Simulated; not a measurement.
Theory: DFT PBE, scalar-relativistic, plane waves, PAW. Settings: cutoff 420 eV, Γ-centred meshes spaced at most about 0.3 Å⁻¹, and about 0.25 Å⁻¹ or finer for metals (2π included), Gaussian smearing. No spin polarisation.

Each guess is relaxed in cell and atoms at zero pressure, on a coarse mesh first where it starts far from rest and then on a converged one. The steps can't lower the symmetry of the start, but it can rise. Energies are static (0 K, no zero-point motion).

Two unrelaxed guesses for Sn4As:

A.

Space group F-43m (No. 216). a = 8.988 Å, b = 8.988 Å, c = 8.988 Å, α = 90.00°, β = 90.00°, γ = 90.00°
| atom | site | symmetry | x | y | z |
| --- | --- | --- | --- | --- | --- |
| Sn | 16e | .3m | 0.1200 | 0.1200 | 0.1200 |
| As | 4a | -43m | 0.0000 | 0.0000 | 0.0000 |

B.

Space group Pm-3m (No. 221). a = 5.363 Å, b = 5.363 Å, c = 5.363 Å, α = 90.00°, β = 90.00°, γ = 90.00°
| atom | site | symmetry | x | y | z |
| --- | --- | --- | --- | --- | --- |
| Sn | 3d | 4/mm.m | 0.5000 | 0.0000 | 0.0000 |
| Sn | 1b | m-3m | 0.5000 | 0.5000 | 0.5000 |
| As | 1a | m-3m | 0.0000 | 0.0000 | 0.0000 |

Question: Where do they end, and which end is lower?

Answer: B ends lower, by 300 meV/atom. A: F-43m at 36.3 Å³/atom → F-43m at 59.8 Å³/atom; B: Pm-3m at 30.9 Å³/atom → Pm-3m at 32.2 Å³/atom. Counting Sn atoms around As (those within 1.25 times the shortest such distance or 1.15 times the sum of covalent radii), the end of A has As 4 and the end of B has As 6. End of A. Conventional cell: a = 10.615 Å. Sn is surrounded by 1 As at 2.73 Å and 3 Sn at 3.05 Å; As is surrounded by 4 Sn at 2.73 Å. End of B. Conventional cell: a = 5.440 Å. Sn on a site of symmetry 4/mmm is surrounded by 2 As at 2.72 Å and 12 Sn at 3.85 Å; Sn on a site of symmetry m-3m is surrounded by 12 Sn at 3.85 Å; As is surrounded by 6 Sn at 2.72 Å.

Ends held by symmetry can be saddle points. Neither end is the lowest form computed: that has space group P4/mmm (No. 123) and lies 285 meV/atom below the better end. Even the lowest of the cells shown lies +0.42 eV/atom against the elements. Some candidate types were left out of the draw beforehand, so a known form may be missing.
